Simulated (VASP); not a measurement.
Write the native input for VASP 6.6.1 that does the following.

- Task: single point
- Functional: PBE
- Potentials or basis: VASP PAW PBE potentials, release 64 (Ca_sv, F)
- Cutoff: 520 eV
- k mesh: 3 × 3 × 4
- Occupations: methfessel-paxton, width 0.15 eV
- Spin: no spin polarisation
- Dipole correction: no
- Further INCAR settings: ALGO = Normal; EDIFF = 1e-06; NBANDS = 33

The structure of CaF2 lies in POSCAR:

```
CaF2
1.0
    4.6294810000      1.0040330000     -0.4177960000
   -0.2885600000      5.3003580000     -0.5060750000
   -0.3193210000      0.3492020000      3.5129430000
Ca F
2 4
Direct
    0.0619221898      0.5387726054      0.7452230763
    0.5103727336      1.0025774716      0.8198618880
    0.7103696281      0.4570244293      0.1704639749
    0.9165511894      0.8788258299      0.3070682338
    0.3460391790      0.7130660659      0.2636577633
    0.0807852138      0.1578112043      0.0153438426
```

The cell was built by a generator and needn't be a form met in nature.

The input as run:

INCAR

```
SYSTEM = CaF2
PREC = Accurate ; ENCUT = 520
EDIFF = 1E-6 ; ISMEAR = 1
SIGMA = 0.15 ; LREAL = .FALSE.
LASPH = .TRUE. ; NELM = 100
ALGO = Normal ; ISIF = 2
LWAVE = .FALSE. ; LCHARG = .FALSE.
GGA = PE ; NBANDS = 33
```

KPOINTS

```
Automatic mesh
0
G
  3 3 4
  0 0 0
```

Potentials or basis: VASP PAW PBE potentials, release 64 (Ca_sv, F).

Run with:

```bash
$ cat potpaw_PBE.64/Ca_sv/POTCAR potpaw_PBE.64/F/POTCAR > POTCAR
$ mpirun -np 1 vasp_std > vasp.out
```

It gave:

| Property | Result |
| --- | --- |
| Pressure | 2.1 GPa |
| Largest force | 4.346 eV/Å |
| Band gap on the k mesh | 2.31 eV, direct |

Caveat: the k mesh is coarse (spacing up to 0.45 Å⁻¹), so the values aren't converged.

Wall time 37 s on 1 thread of Intel(R) Xeon(R) Platinum 8488C (Sapphire Rapids), on a shared host, peak memory 0.2 GiB.
